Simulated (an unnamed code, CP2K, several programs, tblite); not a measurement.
Energy against volume for BaCd₂As₂, CaAl2Si2 type, at fixed shape and fractional coordinates, computed by several methods (PBE and r2SCAN, where shown, with plane waves in the unnamed code); the cell shown is that of r2SCAN. With free coordinates or axes held, a curve is too stiff, and on another method's shape its minimum isn't the method's own volume. Space group P-3m1 (No. 164), trigonal; conventional cell a = 4.549 Å, c = 7.734 Å, 27.72 Å³ an atom. Ba has 6 As at 3.33 Å; Cd has 4 As at 2.75–2.82 Å; As has 4 Cd at 2.75–2.82 Å and 3 Ba at 3.33 Å. No spin polarisation. The prototype was imposed, so other structures may be more stable. Energies count from each curve's lowest point; fits are third-order Birch-Murnaghan.

Space group P-3m1 (No. 164). a = 4.549 Å, b = 4.549 Å, c = 7.734 Å, α = 90.00°, β = 90.00°, γ = 120.00°

| atom | site | symmetry | x | y | z |
| --- | --- | --- | --- | --- | --- |
| Ba | 1a | -3m. | 0.0000 | 0.0000 | 0.0000 |
| Cd | 2d | 3m. | 0.3333 | 0.6667 | 0.6291 |
| As | 2d | 3m. | 0.3333 | 0.6667 | 0.2642 |

PBE, on the shape of its own relaxed cell:

| V (Å³/atom) | E (meV/atom) |
| --- | --- |
| 26.513 | 16.63 |
| 27.359 | 3.91 |
| 28.205 | 0.00 |
| 29.052 | 3.52 |
| 29.898 | 13.32 |

V₀ = 28.20 Å³ an atom and B₀ = 47 GPa.

GFN2-xTB (tblite), on the shape of the cell shown, as a cluster of 45 atoms at the zone centre:
```
V (Å³/atom)  E (meV/atom)
     24.389         17.19
     26.052          3.27
     27.715          4.39
     29.378          0.00
     31.041          0.07
```
This method gives a far smaller gap than DFT in a full basis, or none.
The points scatter about the fit by more than 0.3 meV an atom, so no fit is quoted.

Question: PBE/DZVP (CP2K), on the shape of the cell shown, gives
```
V (Å³/atom)  E (meV/atom)
     24.389        128.11
     26.052         41.79
     27.715          3.63
     29.378          0.00
     31.041         20.75
```
What equilibrium volume and bulk modulus follow?

Answer: V₀ = 28.74 Å³ an atom and B₀ = 46 GPa.

Question: PBE/SZV (CP2K), on the shape of the cell shown, gives
```
V (Å³/atom)  E (meV/atom)
     24.389        272.58
     26.052        127.34
     27.715         44.36
     29.378          5.64
     31.041          0.00
```
This method gives a far smaller gap than DFT in a full basis, or none.
What equilibrium volume and bulk modulus follow?

Answer: V₀ = 30.55 Å³ an atom and B₀ = 46 GPa. The lowest point lies at an end of the range, so the fit is barely bracketed.

light PBE (260 eV and a coarse mesh), on the shape of the cell shown:
```tsv
V (Å³/atom)	E (meV/atom)
25.498	65.48
26.607	35.36
27.715	35.81
28.824	0.00
29.933	34.22
31.041	42.92
```
The points scatter about the fit by more than 0.3 meV an atom, since at so low a cutoff the number of plane waves jumps with the volume, so no fit is quoted.

Spin-orbit coupling is left out.

Wall-clock times, where recorded: PBE single point in the unnamed code (11 runs, 5 atoms), 0.73 to 4.5 s each on 2 threads. They ran on Arm Neoverse V2. The hosts were shared with other jobs. The unnamed code was a development build.
